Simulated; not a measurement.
# ZrIr: the cost of one run

Program: an electronic-structure code. Level of theory: DFT LDA, scalar-relativistic, plane waves, PAW. These are calculated values, not measurements.

## Step 1: The system as given

It takes space group Pm-3m (No. 221, cubic). Conventional cell: a = 3.318 Å, b = 3.318 Å, c = 3.318 Å, α = 90.00°, β = 90.00°, γ = 90.00°. Around Zr (site symmetry m-3m) lie 8 Ir at 2.87 Å. Ir (site symmetry m-3m) has 8 Zr at 2.87 Å as nearest neighbours.

Structure file:

```
CELL_PARAMETERS angstrom
3.31800 0.00000 0.00000
0.00000 3.31800 0.00000
0.00000 0.00000 3.31800
ATOMIC_POSITIONS crystal
Zr 0.50000 0.50000 0.50000
Ir 0.00000 0.00000 0.00000
```

The structure rests on an entry of the Crystallography Open Database; cell or positions may have been set otherwise for this series.

## Step 2: Relaxing cell and atoms: ZrIr, no spin

File input.yaml:

```yaml
crystal:
  lattice:
    - [3.318, 0.0, 0.0]
    - [0.0, 3.318, 0.0]
    - [0.0, 0.0, 3.318]
  atoms:
    - { symbol: Zr, position: [0.5, 0.5, 0.5] }
    - { symbol: Ir, position: [0.0, 0.0, 0.0] }
scf:
  occupations: { method: methfessel_paxton, width: 0.1 }
output:
  forces: true
  stress: true
  eigenvalues: true
  write_density: true
  write_potential: true
  elf: true
  volumetric_format: npy
kpoints:
  mp_grid: { grid: [14, 14, 14] }
hamiltonian:
  xc: lda
relax:
  f_tol: 0.01
  adjacent_minimum: "off"
  cell: { stress_tol: 0.05 }
```

Run with:

```sh
$ dft run input.yaml --threads 1 --pin off --max-ram 3072MiB --backend cpu --events-out ev --progress --plain --runs-dir out
```

**Question.** How long does this run take on 1 thread of Intel Xeon 6975P-C (Granite Rapids), shared host, and how much memory does it need?

About 20 s, with a peak of 0.44 GiB.
